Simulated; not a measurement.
**ReO3-type RuF₃**

Level of theory: DFT, PBE, scalar-relativistic, collinear spin; plane waves to 420 eV with PAW datasets, Γ-centred 8×8×8 mesh, 0.05 eV Gaussian smearing; PAW files: the program's generated set soft_2.

```
Ru F
1.0
     4.02776    0.00000    0.00000
     0.00000    4.02776    0.00000
     0.00000    0.00000    4.02776
Ru F
1 3
Direct
  0.00000 0.00000 0.00000
  0.50000 0.00000 0.00000
  0.00000 0.00000 0.50000
  0.00000 0.50000 0.00000
```

The start was a prototype's sites filled with these elements. The Crystallography Open Database lists the compound in space group R-3c, so this is a trial structure. The ideal cubic cell shuts out tilts of the octahedra, which such structures often take.

Magnetic state: ferromagnetic, site spin moments Ru 1.27; F 0.09 μB.

The cell is relaxed to zero pressure at this level.

The cell has space group Pm-3m (read at 0.01 Å). In it the stress is 0.01, 0.01, 0.01, 0.00, 0.00, 0.00 GPa and the largest force component 0.000 eV/Å. Each change below starts from this cell, without further relaxation. Stress is in GPa, positive in compression, in the order xx, yy, zz, yz, xz, xy; energies are counted from the cell above and are free energies with the smearing's entropy, which match forces and stress in a metal.

**Question.** What happens when atom 3 (F) is moved by 0.08 Å along x?

**Answer.** The energy changes by 5.4 meV per cell, and the force on it along the shift is -0.135 eV/Å (−F/u = 1.68 eV/Å²). Stress: -0.08, -0.05, 0.02, 0.00, 0.00, 0.00.
| atom | Fx (eV/Å) | Fy | Fz |
| --- | --- | --- | --- |
| Ru1 | 0.093 | 0.000 | 0.000 |
| F2 | 0.058 | 0.000 | 0.000 |
| F3 | -0.135 | 0.000 | 0.000 |
| F4 | -0.017 | 0.000 | 0.000 |
In a harmonic crystal the energy would rise by −½F·u = ½ × 1.68 × 0.08² eV = 5.4 meV, which matches.

**Question.** What happens when atom 2 (F) is moved by 0.05 Å along z?

**Answer.** The energy changes by 2.1 meV per cell, and the force on it along the shift is -0.084 eV/Å (−F/u = 1.68 eV/Å²). Stress: 0.01, -0.02, -0.03, 0.00, 0.00, 0.00.
| atom | Fx (eV/Å) | Fy | Fz |
| --- | --- | --- | --- |
| Ru1 | 0.000 | 0.000 | 0.057 |
| F2 | 0.000 | 0.000 | -0.084 |
| F3 | 0.000 | 0.000 | 0.037 |
| F4 | 0.000 | 0.000 | -0.010 |
In a harmonic crystal the energy would rise by −½F·u = ½ × 1.68 × 0.05² eV = 2.1 meV, which matches.

**Question.** A single strain component, atoms carried along, gave the stress 0.84, 4.56, 0.84, 0.00, 0.00, 0.00. Which component, and about how large?

**Answer.** An engineering strain of -2 % in yy; the energy changes by 18.8 meV per cell.

**Question.** What stress follows from an engineering strain of -2 % in zz, atoms carried along?

**Answer.** 0.84, 0.84, 4.56, 0.00, 0.00, 0.00 GPa; the energy changes by 18.8 meV per cell. Spin moments: Ru 1.20; F 0.08, 0.10 μB.
The change of the stress over the strain gives a clamped-atom stiffness of about 228 GPa for this component, a secant value that lies under the elastic constant in tension and over it in compression, by several per cent for each per cent of strain.
In a harmonic crystal the energy would rise by V(½Cε² − σ₀ε), with σ₀ the stress of the unstrained cell, = 18.6 meV, which matches.

**Question.** All atoms and the cell are disturbed at random:
```
CELL_PARAMETERS angstrom
4.07656 0.06294 0.01649
0.06294 3.96905 0.01230
0.01649 0.01230 4.04532
ATOMIC_POSITIONS crystal
Ru 0.99972 0.00336 0.01441
F 0.50779 0.02267 0.00412
F 0.00924 0.98708 0.47276
F 0.98324 0.48689 0.00871
```
Give the energy change, the stress and the forces.

**Answer.** 288.6 meV per cell; stress -3.22, 3.06, 5.08, -0.47, 0.16, -0.51 GPa. Spin moments: Ru 0.81; F 0.06, 0.07, 0.08 μB.
```
atom  Fx (eV/Å)      Fy      Fz
 Ru1      0.322  -1.104  -2.549
  F2     -0.424  -0.098  -0.062
  F3      0.034  -0.046   2.712
  F4      0.068   1.249  -0.101
```

The equation of state at this level isn't smooth, a sign that the magnetic state shifts with volume and isn't converged in the mesh. The run wasn't fully tested for a lower electronic state. Site moments are of spin, integrated over atomic spheres. The moments were started parallel, and the real magnetic order may be another.

Timing: 13 of the runs behind this (inputs of 4 atoms) took 4 to 73 s of wall time each (median 14 s), on 2 threads of Arm Neoverse V2. Launch command: `dft run input.yaml --threads 2 --pin off --max-ram 2662MiB --backend cpu --events-out ev --progress --plain --runs-dir out`. The hosts were shared, and the program was a development build.
